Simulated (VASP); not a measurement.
# CdSe: training a machine-learned force field on the fly

CdSe, P6_3mc (no. 186), 24 atoms in the cell. PBE, on-the-fly training of a machine-learned force field; PAW potentials Cd, Se (PBE set).

Ensemble: NpT.

## Input

INCAR.step1:
```
GGA = PE ; PREC = Normal
ENCUT = 360 ; EDIFF = 1E-5
NELM = 60 ; ALGO = Normal
LREAL = Auto ; LASPH = True
ISMEAR = 0 ; SIGMA = 0.05
ISYM = 0 ; LWAVE = False
LCHARG = False ; IBRION = 0
NSW = 4000 ; POTIM = 3.0
TEBEG = 150 ; TEEND = 650
MDALGO = 3 ; ISIF = 3
LANGEVIN_GAMMA = 10 10 ; LANGEVIN_GAMMA_L = 10
PMASS = 100 ; RANDOM_SEED = 715711 0 0
ML_LMLFF = True ; ML_MODE = train
KPAR = 2 ; NCORE = 4
```

INCAR.step2:
```
GGA = PE ; PREC = Normal
ENCUT = 360 ; EDIFF = 1E-5
NELM = 60 ; ALGO = Normal
LREAL = Auto ; LASPH = True
ISMEAR = 0 ; SIGMA = 0.05
ISYM = 0 ; LWAVE = False
LCHARG = False ; ML_LMLFF = True
ML_MODE = refit ; KPAR = 2
NCORE = 4
```

KPOINTS:
```
k-points
0
Monkhorst-Pack
  2 1 2
```

POSCAR:
```
CdSe
1.0
    8.6000000000      0.0000000000      0.0000000000
   -6.4500000000     11.1717277089      0.0000000000
    0.0000000000      0.0000000000      7.0200000000
Cd Se
12 12
Direct
    0.3333333333      0.1111111111      0.5000000000
    0.3333333333      0.4444444444      0.5000000000
    0.3333333333      0.7777777778      0.5000000000
    0.8333333333      0.1111111111      0.5000000000
    0.8333333333      0.4444444444      0.5000000000
    0.8333333333      0.7777777778      0.5000000000
    0.1666666666      0.2222222222      0.0000000000
    0.1666666666      0.5555555556      0.0000000000
    0.1666666666      0.8888888889      0.0000000000
    0.6666666666      0.2222222222      0.0000000000
    0.6666666666      0.5555555556      0.0000000000
    0.6666666666      0.8888888889      0.0000000000
    0.3333333333      0.1111111111      0.8850000000
    0.3333333333      0.4444444444      0.8850000000
    0.3333333333      0.7777777778      0.8850000000
    0.8333333333      0.1111111111      0.8850000000
    0.8333333333      0.4444444444      0.8850000000
    0.8333333333      0.7777777778      0.8850000000
    0.1666666666      0.2222222222      0.3850000000
    0.1666666666      0.5555555556      0.3850000000
    0.1666666666      0.8888888889      0.3850000000
    0.6666666666      0.2222222222      0.3850000000
    0.6666666666      0.5555555556      0.3850000000
    0.6666666666      0.8888888889      0.3850000000
```

Commands (each step's output is kept before the next begins):
```
cat potpaw_PBE.64/Cd/POTCAR potpaw_PBE.64/Se/POTCAR > POTCAR
cp INCAR.step1 INCAR
mpirun -np 8 vasp_std > vasp.out
cp ML_ABN ../ML_AB1
cp ML_FFN ../ML_FFB
cp ML_ABN ML_AB
cp INCAR.step2 INCAR
mpirun -np 8 vasp_std > vasp.out
cp ML_FFN ../ML_FF
```

## Result

- Force error on the training data (eV/Å): 0.0226
- Energy error on the training data (eV/atom): 0.00128
- Steps with first-principles forces: 158
- Steps in all: 4000

Stages of the training:

| From (K) | To (K) | Steps | With first-principles forces | Force error (eV/Å) |
|---|---|---|---|---|
| 150 | 650 | 4000 | 158 | 0.0234 |

The force field was trained in 4000 steps, 158 of them with a first-principles calculation.

VASP 6.6.1 took 3292 s on 8 cores (Intel Xeon Platinum 8488C (Sapphire Rapids)), a shared host.
